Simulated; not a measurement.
This Al₆CoRu₅ structure is the end of a relaxation. The cell was found from a structure generator's guess, not taken from experiment.

Computed with DFT PBE, scalar-relativistic, plane waves, PAW. Cutoff 420 eV, Γ-centred mesh, Gaussian smearing, no spin polarisation.

```xyz
12
Lattice="4.2135 0.0000 0.0000 0.0000 4.2135 0.0000 0.0000 0.0000 8.9681" Properties=species:S:1:pos:R:3 pbc="T T T"
Al    0.0000    2.1068    0.0000
Al    2.1068    0.0000    0.0000
Al    0.0000    2.1068    3.0234
Al    2.1068    0.0000    3.0234
Al    0.0000    2.1068    5.9447
Al    2.1068    0.0000    5.9447
Co    0.0000    0.0000    4.4840
Ru    2.1068    2.1068    1.5133
Ru    0.0000    0.0000    1.5230
Ru    2.1068    2.1068    4.4840
Ru    2.1068    2.1068    7.4548
Ru    0.0000    0.0000    7.4451
```

Formation energies are uncorrected and refer to the elements' standard structures at the same level.

(1) Find its symmetry and describe it.

(2) What is its formation energy per atom?

(3) Is it a metal?

Results:

(1) P4/mmm (No. 123). Conventional cell: a = 4.214 Å, c = 8.968 Å. Al on a site of symmetry mmm is surrounded by 8 Ru at 2.59–2.60 Å and 6 Al at 2.98–3.02 Å; around Al on a site of symmetry 2mm lie 2 Co at 2.56 Å, 6 Ru at 2.56–2.59 Å and 6 Al at 2.92–3.02 Å; Co is surrounded by 8 Al at 2.56 Å and 6 Ru at 2.96–2.98 Å; Ru on a site of symmetry 4mm has 8 Al at 2.59 Å and 6 Ru at 2.97–3.03 Å; 2 more sites not described.

(2) −0.63 eV/atom. A negative formation energy is needed for stability but isn't enough: competing phases decide.

(3) Yes, bands cross the Fermi level on the 10×10×4 mesh.

The last run used a 10×10×4 mesh (in the run's order of axes) for its 12-atom cell and Gaussian smearing of 0.10 eV. Trial moments died out on the coarse mesh, so the last step has no spin; another magnetic start might hold. A later test with randomly moved atoms came back to the same energy, though modes that don't fit the test's cell weren't probed.

Wall times with 12 atoms in the input, where recorded: PBE single point, 31 s; PBE cell relaxation (2 runs), 1.7 to 1.8 min each. They ran on 4 threads of Intel Xeon at 2.5 GHz (Skylake/Cascade Lake). Launch command: `dft run input.yaml --threads 4 --pin off --max-ram 8192MiB --backend cpu --events-out ev --progress --plain --runs-dir out`. The times give a sense of scale, and aren't a controlled comparison. The hosts were shared with other jobs. The program was a development build.
